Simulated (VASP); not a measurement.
# VASP 6.6.1 run: Mg₂Sn

INCAR

```
LCHARG = .FALSE.
NBANDS = 16
ISMEAR = -1
LASPH = .TRUE.
LREAL = .FALSE.
IBRION = -1
NSW = 0
ENCUT = 520
GGA = PE
ISIF = 2
SIGMA = 0.02
EDIFF = 1E-7
LWAVE = .FALSE.
PREC = Accurate
NELM = 83
```

KPOINTS

```
KPOINTS created by Atomic Simulation Environment
0
Gamma
3 3 3
0 0 0
```

POSCAR

```
Sn Mg
 1.0000000000000000
     0.0000000000000000    6.3871500000000001    6.3232799999999996
     6.3871500000000001    0.0000000000000000    6.3232799999999996
     6.3871500000000001    6.3871500000000001    0.0000000000000000
 Sn  Mg
   1   2
Cartesian
  0.0000000000000000  0.0000000000000000  0.0000000000000000
  3.1935750000000001  3.1935750000000001  3.1616399999999989
  9.5807249999999993  9.5807249999999993  9.4849199999999971
```

The recommended PBE PAW datasets give the neutral cell 18 valence electrons.

Command

```
mpirun -np 1 vasp_std
```

Q: Predict the outcome of this run.

A: It converged. Results: gap between bands v and c on the k mesh -0.06 eV (bands overlap: a metal); least direct gap on the k mesh 0.00 eV; pressure -0.4 GPa. Band v is the last that the valence electrons fill when counted band by band, and c is the next.

OSZICAR

```
N       E                     dE             d eps       ncg     rms          rms(c)
DAV:   1     0.516289395420E+02    0.51629E+02   -0.64553E+03   240   0.719E+02
DAV:   2     0.298671464669E+01   -0.48642E+02   -0.48228E+02   216   0.152E+02
DAV:   3    -0.392053788606E+00   -0.33788E+01   -0.33093E+01   232   0.422E+01
DAV:   4    -0.500812790724E+00   -0.10876E+00   -0.10812E+00   264   0.878E+00
DAV:   5    -0.503245887159E+00   -0.24331E-02   -0.24329E-02   256   0.129E+00    0.351E-01
DAV:   6    -0.491001660235E+00    0.12244E-01   -0.11403E-02   232   0.425E-01    0.197E-01
DAV:   7    -0.488524237586E+00    0.24774E-02   -0.11191E-02   216   0.381E-01    0.831E-02
DAV:   8    -0.489668306592E+00   -0.11441E-02   -0.29953E-03   224   0.227E-01    0.374E-02
DAV:   9    -0.490002579069E+00   -0.33427E-03   -0.25996E-04   224   0.683E-02    0.173E-02
DAV:  10    -0.490130231122E+00   -0.12765E-03   -0.97229E-05   240   0.638E-02    0.822E-03
DAV:  11    -0.490146789725E+00   -0.16559E-04   -0.26752E-05   256   0.192E-02    0.175E-03
DAV:  12    -0.490147547939E+00   -0.75821E-06   -0.31836E-06   232   0.145E-02    0.627E-04
DAV:  13    -0.490147414641E+00    0.13330E-06   -0.14135E-07   248   0.139E-03    0.293E-04
DAV:  14    -0.490147390848E+00    0.23793E-07   -0.13031E-07   208   0.115E-03
   1 F= -.49014739E+00 E0= -.47028779E+00  d E =-.397192E-01
```

These settings aren't sound, so the numbers aren't properties of the crystal.

The fault: cell typed in bohr.

On sound settings PBE gives a gap of -0.24 eV on its mesh and a pressure of 1.4 GPa for the intended cell.

The VASP run behind this (3 atoms in its input) took 84 s of wall time on one MPI rank of Intel Xeon Platinum 8488C. The host was shared with other jobs, which can slow a run.
